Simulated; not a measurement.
**LuSb: a single-point run**

Wanted: a converged single-point run for LuSb, and a check of what comes out. The structure is shown as the input types it. The cell is built on a prototype (CsCl type) and needn't be the phase found in nature.

Computed with an electronic-structure code (density functional or hybrid calculation with the settings of its input, plane waves (as first typed), unless a step's input says otherwise).

6 further runs of the same task are left out: 6 that didn't finish.

## 1. The structure to begin with

Symmetry: Pm-3m, No. 221, cubic system. Conventional cell: a = 3.731 Å, b = 3.731 Å, c = 3.731 Å, α = 90.00°, β = 90.00°, γ = 90.00°. Lu (site symmetry m-3m) has 8 Sb at 3.23 Å as nearest neighbours. Sb (site symmetry m-3m) is surrounded by 8 Lu at 3.23 Å.

Structure file:

```
CELL_PARAMETERS angstrom
3.73115 0.00000 0.00000
0.00000 3.73115 0.00000
0.00000 0.00000 3.73115
ATOMIC_POSITIONS crystal
Lu 0.00000 0.00000 0.00000
Sb 0.50000 0.50000 0.50000
```

## 2. The run

The input, input.yaml:

```yaml
crystal:
  lattice:
    - [3.7311542711, 0.0, 0.0]
    - [0.0, 3.7311542711, 0.0]
    - [0.0, 0.0, 3.7311542711]
  atoms:
    - { symbol: Lu, position: [0.0, 0.0, 0.0] }
    - { symbol: Sb, position: [0.5, 0.5, 0.5] }
kpoints:
  mp_grid: { grid: [6, 6, 6] }
hamiltonian:
  xc: pbe
scf:
  occupations: { method: fermi_dirac, width: 0.02 }
  n_extra_bands: 4
  convergence: { dr2_threshold: 1.0e-20 }
  max_iter: 63
output:
  forces: true
  stress: true
  eigenvalues: true
```

On the command line:

```
$ dft run input.yaml --threads 4 --pin off --max-ram 3686MiB --backend cpu --events-out ev --progress --plain --runs-dir out
```

Q: Will this input give a usable result? If not, why, and what should change?

The program finished normally. Convergence says nothing about whether the input makes sense.

In the input, scf.convergence.dr2_threshold is 1.0e-20. What could go wrong: threshold needlessly tight. Once met, so tight a threshold does no harm; it costs cycles.

To check: delete scf.convergence.dr2_threshold (the default then holds).

Run times: of two timed runs behind this (inputs of 2 atoms), the shorter took 4.5 s of wall time and the longer 6 s, on 4 threads (processor not recorded). Of these: PBE single point, 4.5 s. The program was a development build.
